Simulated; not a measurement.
Calculated electric field gradients for Ti4AlN3 at a changed volume

The cell is a COD entry, relaxed with PBE at fixed cell and then changed (volume scaled by 0.94, ions relaxed).

```xyz
16
Lattice="2.9299 0.0000 0.0000 -1.4650 2.5374 0.0000 0.0000 0.0000 22.9184" Properties=species:S:1:pos:R:3 pbc="T T T"
Ti    0.0000    0.0000    3.5771
Ti    0.0000    0.0000   15.0363
Ti    0.0000    0.0000    7.8821
Ti    0.0000    0.0000   19.3413
Ti    0.0000    1.6916    1.2454
Ti    1.4650    0.8458   12.7046
Ti    0.0000    1.6916   10.2138
Ti    1.4650    0.8458   21.6730
Al    0.0000    1.6916    5.7296
Al    1.4650    0.8458   17.1888
N     0.0000    0.0000    0.0000
N     0.0000    0.0000   11.4592
N     1.4650    0.8458    2.4417
N     0.0000    1.6916   13.9009
N     1.4650    0.8458    9.0175
N     0.0000    1.6916   20.4767
```

Atoms are numbered from 1 in the order listed; like atoms form one site, named after its first atom.

Level of theory: DFT, PBE, plane waves and PAW, scalar-relativistic, 420 eV cutoff, Γ-centred 14×14×2 k-points, Fermi–Dirac smearing 0.05 eV.

C_Q = eQV_zz/h, which is 24.18 MHz for Q = 1 b and V_zz = 10²¹ V/m²; η = (V_xx − V_yy)/V_zz. Directions are in the Cartesian axes of the cell vectors above, for the atom listed; none is given where the gradient is under 0.02 or η is above 0.95.

Problem. What field gradients does the calculation give at each kind of site?

Solution. 

```json
{"site": "Ti1", "first atom": "1", "first shell": "3 N at 2.04 Å", "V_zz (10²¹ V/m²)": "1.53", "η": "0.00", "direction of V_zz (x, y, z)": "0.00 0.00 1.00"}
{"site": "Ti5", "first atom": "5", "first shell": "6 N at 2.07–2.10 Å", "V_zz (10²¹ V/m²)": "-0.59", "η": "0.00", "direction of V_zz (x, y, z)": "0.00 0.00 1.00"}
{"site": "Al", "first atom": "9", "first shell": "6 Ti at 2.74 Å", "V_zz (10²¹ V/m²)": "-4.51", "η": "0.00", "direction of V_zz (x, y, z)": "0.00 0.00 1.00"}
{"site": "N11", "first atom": "11", "first shell": "6 Ti at 2.10 Å", "V_zz (10²¹ V/m²)": "-0.31", "η": "0.00", "direction of V_zz (x, y, z)": "0.00 0.00 1.00"}
{"site": "N13", "first atom": "13", "first shell": "6 Ti at 2.04–2.07 Å", "V_zz (10²¹ V/m²)": "0.20", "η": "0.00", "direction of V_zz (x, y, z)": "0.00 0.00 1.00"}
```

An axis of threefold or higher order runs through Ti1, Ti5, Al, N11 and N13, so V_zz lies along it and η is zero.

With no gap above 0.1 eV, as in a metal, the gradients converge slowly in k; expect changes of a tenth or more on a denser mesh. At this changed cell the PBE pressure is 15 GPa.

Time and hardware: the run behind this (16 atoms in its input) took 34 s (wall time) on 4 threads of Intel Xeon Platinum 8259CL (Skylake/Cascade Lake), with a peak memory of 1.1 GiB. Launch command: `dft run input.yaml --threads 4 --pin off --max-ram 8192MiB --backend cpu --events-out ev --progress --plain --runs-dir out`. The host was shared with other jobs. The program was a development build.
